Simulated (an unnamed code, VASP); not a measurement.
# Co (0001) in two plane-wave programs, part 2 of 3

Aim: how closely do two programs agree when they are given the same cell, functional and k mesh? The cell is taken from a series of runs on this material, whose earlier steps may have relaxed, scaled, displaced or heated it; both programs get it as it stands.

VASP 6.6.1 and the unnamed code.

So far: The starting structure; the unnamed code: single point, PBE, pair 1.

**3. VASP: single point, PBE, pair 1**

Level of this step: PBE, spin-polarised from a ferromagnetic start; plane waves and PAW (Co) (VASP).

The same cell, functional, mesh and smearing now go to VASP, with its own data sets.

Lines of VASP's logs that name or quote its potential files are left out.

File INCAR:

```
SYSTEM = Co
PREC = Accurate
ENCUT = 520
EDIFF = 1E-06
NELM = 200
ISMEAR = -1
SIGMA = 0.1
LREAL = .FALSE.
ALGO = Normal
GGA = PE
NBANDS = 37
ISPIN = 2
MAGMOM = 1.82 1.75 1.71 1.75 1.82
LASPH = .TRUE.
LMAXMIX = 4
LORBIT = 11
LWAVE = .FALSE.
LCHARG = .FALSE.
ISIF = 2
LDIPOL = .TRUE.
IDIPOL = 3
DIPOL = 0.5 0.5 0.5
LVHAR = .TRUE.
GGA_COMPAT = .FALSE.
NELMDL = -8
KPAR = 2
```

File POSCAR:

```
Co
1.0
    2.5100000000      0.0000000000      0.0000000000
    1.2550000000      2.1737237635      0.0000000000
    0.0000000000      0.0000000000     26.1424400000
Co
5
Direct
    0.0000000000      0.0000000000      0.3442677883
    0.6666666667      0.6666666667      0.4221338942
    0.0000000000      0.0000000000      0.5000000000
    0.6666666667      0.6666666667      0.5778661058
    0.0000000000      0.0000000000      0.6557322117
```

File KPOINTS:

```
Automatic mesh
0
Gamma
19 19 1
0 0 0
```

Potentials, in the order of the species: Co (PBE family, release 64).

Started as:

```
> mpirun -np 2 vasp_std
```

Numbers of over 12 decimals in the logs are rounded to 6 here.

The program printed:

```text
[banner, memory and clock lines left out]
running    2 mpi-ranks, on    1 nodes
 distrk:  each k-point on    1 cores,    2 groups
 distr:  one band on    1 cores,    1 groups

 POSCAR found type information on POSCAR Co
 POSCAR found :  1 types and       5 ions
 LDA part: xc-table for (Slater+PW92), standard interpolation
 POSCAR, INCAR and KPOINTS ok, starting setup
 FFT: planning ... GRIDC
 FFT: planning ... GRID_SOFT
 FFT: planning ... GRID
 WAVECAR not read
 entering main loop
       N       E                     dE             d eps       ncg     rms          rms(c)
DAV:   1     0.330600697412E+03    0.33060E+03   -0.19302E+04  5928   0.127E+03
DAV:   2    -0.167704014600E+02   -0.34737E+03   -0.32330E+03  5955   0.287E+02
DAV:   3    -0.385443200751E+02   -0.21774E+02   -0.20614E+02  6451   0.105E+02
DAV:   4    -0.388796838872E+02   -0.33536E+00   -0.33493E+00  6618   0.144E+01
DAV:   5    -0.388916683963E+02   -0.11985E-01   -0.11984E-01  8994   0.168E+00
DAV:   6    -0.388917927374E+02   -0.12434E-03   -0.12434E-03  7915   0.193E-01
DAV:   7    -0.388917984373E+02   -0.56999E-05   -0.57001E-05  8818   0.353E-02
DAV:   8    -0.388917985354E+02   -0.98073E-07   -0.97964E-07  4989   0.530E-03    0.225E+01
DAV:   9    -0.493475146706E+02   -0.10456E+02   -0.77721E+01  7020   0.132E+02    0.447E+01
DAV:  10    -0.426621205523E+02    0.66854E+01   -0.63159E+01  7051   0.106E+02    0.386E+01
DAV:  11    -0.351460225458E+02    0.75161E+01   -0.38447E+01  8615   0.657E+01    0.233E+01
DAV:  12    -0.404549681251E+02   -0.53089E+01   -0.33210E+01  7101   0.810E+01    0.405E+01
DAV:  13    -0.348803234191E+02    0.55746E+01   -0.32152E+01  6909   0.466E+01    0.236E+01
DAV:  14    -0.324876474919E+02    0.23927E+01   -0.10274E+01  7342   0.341E+01    0.719E+00
[...]
DAV:  36    -0.337511795557E+02   -0.20327E-03   -0.52145E-06  4891   0.127E-02    0.111E-02
DAV:  37    -0.337513043302E+02   -0.12477E-03   -0.18127E-06  4563   0.125E-02    0.697E-03
DAV:  38    -0.337514393452E+02   -0.13501E-03   -0.20723E-06  4626   0.861E-03    0.369E-03
DAV:  39    -0.337514953051E+02   -0.55960E-04   -0.94145E-07  4436   0.561E-03    0.229E-03
DAV:  40    -0.337515211921E+02   -0.25887E-04   -0.10605E-07  4443   0.259E-03    0.308E-03
DAV:  41    -0.337515315455E+02   -0.10353E-04   -0.60703E-08  4248   0.287E-03    0.178E-03
DAV:  42    -0.337515338710E+02   -0.23255E-05   -0.32701E-08  4190   0.184E-03    0.732E-04
DAV:  43    -0.337515347283E+02   -0.85725E-06   -0.19615E-08  4154   0.982E-04
   1 F= -.33751535E+02 E0= -.33659106E+02  d E =-.184858E+00  mag=     8.4326
```

Parts of OUTCAR (step 3):

```text
ion  position               nearest neighbor table
   1  0.000  0.000  0.344-   2 2.50   2 2.50   2 2.50
   2  0.667  0.667  0.422-   3 2.50   3 2.50   3 2.50   1 2.50   1 2.50   1 2.50
   3  0.000  0.000  0.500-   2 2.50   4 2.50   2 2.50   4 2.50   2 2.50   4 2.50
   4  0.667  0.667  0.578-   3 2.50   3 2.50   3 2.50   5 2.50   5 2.50   5 2.50
   5  0.000  0.000  0.656-   4 2.50   4 2.50   4 2.50

  LATTYP: Found a hexagonal cell.
 ALAT       =     2.5100000000
 C/A-ratio  =    10.4153147410

 Subroutine GETGRP returns: Found 12 space group operations
 (whereof 12 operations were pure point group operations)

The static configuration has the point symmetry D_3h.

 Found     40 irreducible k-points:

   k-points           NKPTS =     40   k-points in BZ     NKDIM =     40   number of bands    NBANDS=     37

   dimension x,y,z NGX =    20 NGY =   20 NGZ =  196
   dimension x,y,z NGXF=    40 NGYF=   40 NGZF=  392

   ENCUT  =  520.0 eV  38.22 Ry    6.18 a.u.   4.67  4.67 48.61*2*pi/ulx,y,z

   NELECT =      45.0000    total number of electrons

 k-points in reciprocal lattice and weights: Automatic mesh
   0.00000000  0.00000000  0.00000000       0.003
   0.05263158  0.00000000  0.00000000       0.017
   0.10526316  0.00000000  0.00000000       0.017
   0.15789474  0.00000000  0.00000000       0.017
   0.21052632  0.00000000  0.00000000       0.017
   0.26315789  0.00000000  0.00000000       0.017
   0.31578947 -0.00000000  0.00000000       0.017
   0.36842105  0.00000000  0.00000000       0.017
   0.42105263  0.00000000  0.00000000       0.017
[...]
-0.36842105  0.26315789  0.00000000       0.017
  -0.36842105  0.31578947  0.00000000       0.017

 dipolmoment           0.000000      0.000000     -0.000000 electrons x Angstroem

 average (electrostatic) potential at core
       1 -87.5518       2 -87.6631       3 -87.6177       4 -87.6631       5 -87.5518

 E-fermi :   0.9345

 spin component 1
 k-point     1 :       0.0000    0.0000    0.0000
  band No.  band energies     occupation
    ...
     26      -0.1048      0.99997
     27      -0.1048      0.99997
     28      -0.0130      0.99992
     29      -0.0130      0.99992
     30       0.3610      0.99678
     31       1.0811      0.18754
     32       5.5160      0.00000
     33       5.7065      0.00000
     34       6.3885      0.00000
     35       7.3982      0.00000
    ...

 k-point     2 :       0.0526    0.0000    0.0000
  band No.  band energies     occupation
    ...
     26      -0.2801      0.99999
     27      -0.1028      0.99997
     28      -0.0612      0.99995
     29      -0.0041      0.99992
     30       0.6959      0.91575
     31       1.4382      0.00645
     32       5.5992      0.00000
     33       5.7963      0.00000
     34       6.4698      0.00000
     35       7.4847      0.00000
    ...

 k-point     3 :       0.1053    0.0000    0.0000
  band No.  band energies     occupation
    ...
     25      -0.3791      1.00000
     26      -0.2956      1.00000
     27      -0.0979      0.99997
     28       0.0187      0.99989
     29       0.1803      0.99947
     30       1.2560      0.03859
     31       2.1541      0.00001
     32       5.8473      0.00000
     33       6.0657      0.00000
     34       6.7127      0.00000
    ...

 k-point     4 :       0.1579    0.0000    0.0000
  band No.  band energies     occupation
    ...
     25      -0.3143      1.00000
     26      -0.2830      0.99999
     27      -0.0920      0.99997
     28       0.0475      0.99986
     29       0.5390      0.98120
     30       1.8927      0.00007
     31       3.0076      0.00000
     32       6.2550      0.00000
     33       6.5147      0.00000
     34       7.1150      0.00000
    ...

 k-point     5 :       0.2105    0.0000    0.0000
  band No.  band energies     occupation
    ...
     24      -0.6136      1.00000
     25      -0.3219      1.00000
     26      -0.1198      0.99997
     27      -0.0837      0.99996
     28       0.0758      0.99981
     29       0.9669      0.41967
     30       2.5902      0.00000
     31       3.9527      0.00000
     32       6.8129      0.00000
     33       7.1423      0.00000
    ...

 k-point     6 :       0.2632    0.0000    0.0000
  band No.  band energies     occupation
    ...
     24      -0.4498      1.00000
     25      -0.2918      1.00000
     26      -0.0639      0.99995
     27       0.1019      0.99976
     28       0.1059      0.99975
     29       1.4718      0.00462
     30       3.3471      0.00000
     31       4.9769      0.00000
     32       7.5030      0.00000
     33       7.9456      0.00000
    ...

  Total       -3.2124326     -3.2124326     -2.4377548     -0.0000000     -0.0000000      0.0000000
  in kB      -36.0844770    -36.0844770    -27.3827093     -0.0000000     -0.0000000      0.0000000
  external PRESSURE =     -33.1838878 kB  Pullay stress =       0.0000000 kB

  energy-cutoff  :      520.00
  volume of cell :      142.63
      direct lattice vectors                 reciprocal lattice vectors
     2.510000000  0.000000000  0.000000000     0.398406375 -0.230020028  0.000000000
     1.255000000  2.173723763  0.000000000     0.000000000  0.460040055  0.000000000
     0.000000000  0.000000000 26.142440000     0.000000000  0.000000000  0.038251976

 POSITION                                       TOTAL-FORCE (eV/Angst)
 -----------------------------------------------------------------------------------
      0.00000      0.00000      9.00000        -0.000000      0.000000      0.461140
      2.51000      1.44915     11.03561         0.000000      0.000000     -0.324746
      0.00000      0.00000     13.07122         0.000000     -0.000000      0.000000
      2.51000      1.44915     15.10683         0.000000      0.000000      0.324746
      0.00000      0.00000     17.14244         0.000000     -0.000000     -0.461140
 -----------------------------------------------------------------------------------
    total drift:                               -0.000000     -0.000000     -0.000000

  FREE ENERGIE OF THE ION-ELECTRON SYSTEM (eV)
  ---------------------------------------------------
  free  energy   TOTEN  =       -33.7515347283 eV

  energy  without entropy=      -33.5666766185  energy(sigma->0) =      -33.65910567

 vacuum level on the upper side and lower side of the slab         5.887         5.887

 total charge
# of ion       s       p       d       tot
------------------------------------------
    1        0.472   0.386   7.216   8.074
    2        0.476   0.500   7.247   8.222
    3        0.479   0.501   7.250   8.230
    4        0.476   0.500   7.247   8.222
    5        0.472   0.386   7.216   8.074
--------------------------------------------------
tot          2.375   2.271  36.176  40.823

 magnetization (x)
# of ion       s       p       d       tot
------------------------------------------
    1       -0.009  -0.040   1.814   1.766
    2       -0.015  -0.052   1.755   1.688
    3       -0.013  -0.051   1.709   1.645
    4       -0.015  -0.052   1.755   1.688
    5       -0.009  -0.040   1.814   1.766
--------------------------------------------------
tot         -0.061  -0.235   8.848   8.553

[... 6 further parts left out ...]
```

**4. Comparison**

Known differences besides the potentials themselves: VASP starts from the moments at which the unnamed code ended; the data sets hold 85 valence electrons in the unnamed code (on its default PAW (the set named soft_2) files) and 45 in VASP; the cutoff is 420 eV in the unnamed code and 520 eV in VASP; site moments are counted in spheres of each program's own size. Total energies have different zeros and are not compared.

Both answers:

```tsv
quantity	unnamed code	VASP	difference
total moment (μB)	8.49	8.43	+0.06
moment on Co1 (μB)	1.82	1.77	+0.05
moment on Co5 (μB)	1.82	1.77	+0.05
moment on Co4 (μB)	1.75	1.69	+0.06
moment on Co2 (μB)	1.75	1.69	+0.06
moment on Co3 (μB)	1.71	1.65	+0.06
work function, lower of the two faces (eV)	4.98	4.95	+0.03
work function, higher of the two faces (eV)	4.98	4.95	+0.03
```

Where the cell holds vacuum, a pressure given here is an average over it and none of the material.

**5. The unnamed code: single point, PBE, pair 2**

A single point takes one fixed geometry, so differences don't come from the geometry; what else differs is listed under the comparison. This pair takes another cell of the material, with 7 atoms against 5 for the pair before.

The cell is taken from a series of runs on this material, whose earlier steps may have relaxed, scaled, displaced or heated it; both programs get it as it stands.

File input.yaml:

```yaml
crystal:
  lattice:
    - [2.51, 0.0, 0.0]
    - [1.255, 2.1737237635, 0.0]
    - [0.0, 0.0, 22.21366]
  atoms:
    - { symbol: Co, position: [0.0, 0.0, 0.2250867259], spin: 1.7 }
    - { symbol: Co, position: [0.6666666667, 0.6666666667, 0.3167244839], spin: 1.7 }
    - { symbol: Co, position: [0.0, 0.0, 0.408362242], spin: 1.7 }
    - { symbol: Co, position: [0.6666666667, 0.6666666667, 0.5], spin: 1.7 }
    - { symbol: Co, position: [0.0, 0.0, 0.591637758], spin: 1.7 }
    - { symbol: Co, position: [0.6666666667, 0.6666666667, 0.6832755161], spin: 1.7 }
    - { symbol: Co, position: [0.0, 0.0, 0.7749132741], spin: 1.7 }
magnetization:
  spin_polarized: true
kpoints:
  mp_grid: { grid: [19, 19, 1] }
hamiltonian:
  xc: pbe
scf:
  occupations: { method: fermi_dirac, width: 0.1 }
  convergence: { dr2_threshold: 1.0e-09 }
efield:
  axis: 3
  dipole_correction: true
  ramp_position: 0.97
  ramp_width: 0.06
output:
  write_potential: true
  write_density: true
  volumetric_format: npy
```

Started as:

```
> dft run input.yaml --threads 4 --pin off --max-ram 6144MiB --backend cpu --events-out ev --progress --plain --runs-dir out
```

The program printed:

```text
[...]
Crystal: 7 atoms, lattice volume = 121.199 Å³
Basis set: ecut = 420 eV, 2361 PW (Γ)
Bands: 79, of which v1, the nominal top of the filled ones, is band 60 counted from 1 (59 counted from 0)
Symmetry: 6 space group operations
k-points: 40 of 361 (time reversal used)
[...]
k-point 1 ↑: bands = [... 56 lower, 8.1885, 8.2728, 8.2770, 8.5338, 8.5466, 8.6761, 8.7746, 8.7748, ... 15 higher]
  k-point 2 ↑: bands = [... 56 lower, 8.0406, 8.1537, 8.2472, 8.3524, 8.4901, 8.5095, 8.7347, 8.7603, ... 15 higher]
  k-point 39 ↓: bands = [... 56 lower, 10.7443, 10.8655, 10.9124, 10.9491, 10.9840, 11.0468, 11.0536, 14.7557, ... 15 higher]
[key lines of the parts left out:]
SCF converged after 18 iterations
Magnetization: 11.7325 μB (65.3663 up, 53.6337 down)
Free energy (F): -35881.652516 eV
Fermi energy:    9.984283 eV
Dipole field:    D = -0.000012 V/Å  (p = -0.000008 e·Å, saw-weighted, corrected)
Work function:   Φ+ = 4.9783 eV (in doubt: plateau slope 3.6e-2 eV/Å)   Φ− = 4.9799 eV (in doubt: plateau slope 2.5e-2 eV/Å)
```

Elapsed: 2 min, on 4 threads of AMD EPYC 7R43 (Zen 3), shared host.

**6. VASP: single point, PBE, pair 2**

The same cell, functional, mesh and smearing now go to VASP, with its own data sets.

Edit INCAR of step 3 so:

```diff
@@ -10,5 +10,5 @@
 GGA = PE
-NBANDS = 37
+NBANDS = 50
 ISPIN = 2
-MAGMOM = 1.82 1.75 1.71 1.75 1.82
+MAGMOM = 1.82 1.75 1.71 1.71 1.71 1.75 1.82
 LASPH = .TRUE.
```

File POSCAR:

```
Co
1.0
    2.5100000000      0.0000000000      0.0000000000
    1.2550000000      2.1737237635      0.0000000000
    0.0000000000      0.0000000000     22.2136600000
Co
7
Direct
    0.0000000000      0.0000000000      0.2250867259
    0.6666666667      0.6666666667      0.3167244839
    0.0000000000      0.0000000000      0.4083622420
    0.6666666667      0.6666666667      0.5000000000
    0.0000000000      0.0000000000      0.5916377580
    0.6666666667      0.6666666667      0.6832755161
    0.0000000000      0.0000000000      0.7749132741
```

KPOINTS is that of step 3.

Started as:

```
> mpirun -np 2 vasp_std
```

The program printed:

```text
[banner, memory and clock lines left out]
running    2 mpi-ranks, on    1 nodes
[...]
LDA part: xc-table for (Slater+PW92), standard interpolation
 POSCAR, INCAR and KPOINTS ok, starting setup
[...]
entering main loop
       N       E                     dE             d eps       ncg     rms          rms(c)
DAV:   1     0.485887420942E+03    0.48589E+03   -0.27245E+04  8000   0.153E+03
DAV:   2    -0.130329670604E+02   -0.49892E+03   -0.46573E+03  8000   0.323E+02
DAV:   3    -0.543110116028E+02   -0.41278E+02   -0.36980E+02  8448   0.127E+02
DAV:   4    -0.551550888613E+02   -0.84408E+00   -0.84115E+00  8868   0.201E+01
[...]
DAV:  39    -0.478431361939E+02   -0.12457E-04   -0.78036E-07  5998   0.334E-03    0.178E-03
DAV:  40    -0.478431401818E+02   -0.39879E-05   -0.22240E-07  5552   0.365E-03    0.769E-04
DAV:  41    -0.478431406551E+02   -0.47335E-06   -0.36625E-08  5334   0.137E-03
   1 F= -.47843141E+02 E0= -.47719502E+02  d E =-.247278E+00  mag=    11.6532
```

Hardware: 2 MPI ranks of Intel Xeon Platinum 8259CL at 2.50GHz (Skylake/Cascade Lake), shared host.

OUTCAR, selected parts (step 6):

```text
  Total       -3.8738421     -3.8738421     -3.2045416      0.0000000     -0.0000000      0.0000000
  in kB      -51.2099442    -51.2099442    -42.3621800      0.0000000     -0.0000000      0.0000000
  external PRESSURE =     -48.2606895 kB  Pullay stress =       0.0000000 kB

 POSITION                                       TOTAL-FORCE (eV/Angst)
 -----------------------------------------------------------------------------------
      0.00000      0.00000      5.00000         0.000000      0.000000      0.469077
      2.51000      1.44915      7.03561        -0.000000      0.000000     -0.356656
      0.00000      0.00000      9.07122         0.000000      0.000000      0.090870
      2.51000      1.44915     11.10683        -0.000000     -0.000000     -0.000000
      0.00000      0.00000     13.14244         0.000000      0.000000     -0.090870
      2.51000      1.44915     15.17805        -0.000000      0.000000      0.356656
      0.00000      0.00000     17.21366         0.000000      0.000000     -0.469077
 -----------------------------------------------------------------------------------
    total drift:                               -0.000000     -0.000000      0.000000

  FREE ENERGIE OF THE ION-ELECTRON SYSTEM (eV)
  ---------------------------------------------------
  free  energy   TOTEN  =       -47.8431406551 eV

  energy  without entropy=      -47.5958625470  energy(sigma->0) =      -47.71950160

 magnetization (x)
# of ion       s       p       d       tot
------------------------------------------
    1       -0.010  -0.041   1.812   1.761
    2       -0.015  -0.053   1.753   1.684
    3       -0.014  -0.053   1.711   1.644
    4       -0.014  -0.054   1.718   1.650
    5       -0.014  -0.053   1.711   1.644
    6       -0.015  -0.053   1.753   1.684
    7       -0.010  -0.041   1.812   1.761
--------------------------------------------------
tot         -0.091  -0.349  12.268  11.829

[... 3 further parts left out ...]
[key lines of the parts left out:]
E-fermi :   4.7018
```

**7. Comparison**

What differs besides the data sets and the points named for the pairs above, as far as they apply: the data sets hold 119 valence electrons in the unnamed code (on its default PAW (the set named soft_2) files) and 63 in VASP. Total energies have different zeros and are not compared.

Both answers:

```tsv
quantity	unnamed code	VASP	difference
total moment (μB)	11.73	11.65	+0.08
moment on Co1 (μB)	1.82	1.76	+0.06
moment on Co7 (μB)	1.82	1.76	+0.06
moment on Co6 (μB)	1.75	1.68	+0.06
moment on Co2 (μB)	1.75	1.68	+0.06
moment on Co4 (μB)	1.71	1.65	+0.06
moment on Co3 (μB)	1.71	1.64	+0.06
moment on Co5 (μB)	1.71	1.64	+0.06
work function, lower of the two faces (eV)	4.98	4.95	+0.02
work function, higher of the two faces (eV)	4.98	4.95	+0.03
```

Where the cell holds vacuum, a pressure given here is an average over it and none of the material.

(Part 2 of 3 ends here.)

[Lines on the potential files, build, host, timing and source positions are cut from VASP's logs without a mark.]

[Logs are printed without paths, hosts, clocks, repeated set-up lines and the standing remarks that a program may print on its own settings, such as how far it seeks lower states.]

[Hosts, paths, dates, database ids (printed as entryN), source tags and the programs' standing remarks are cut or masked in the printed files.]

[VASP runs that did not converge can be left out without a line of their own.]
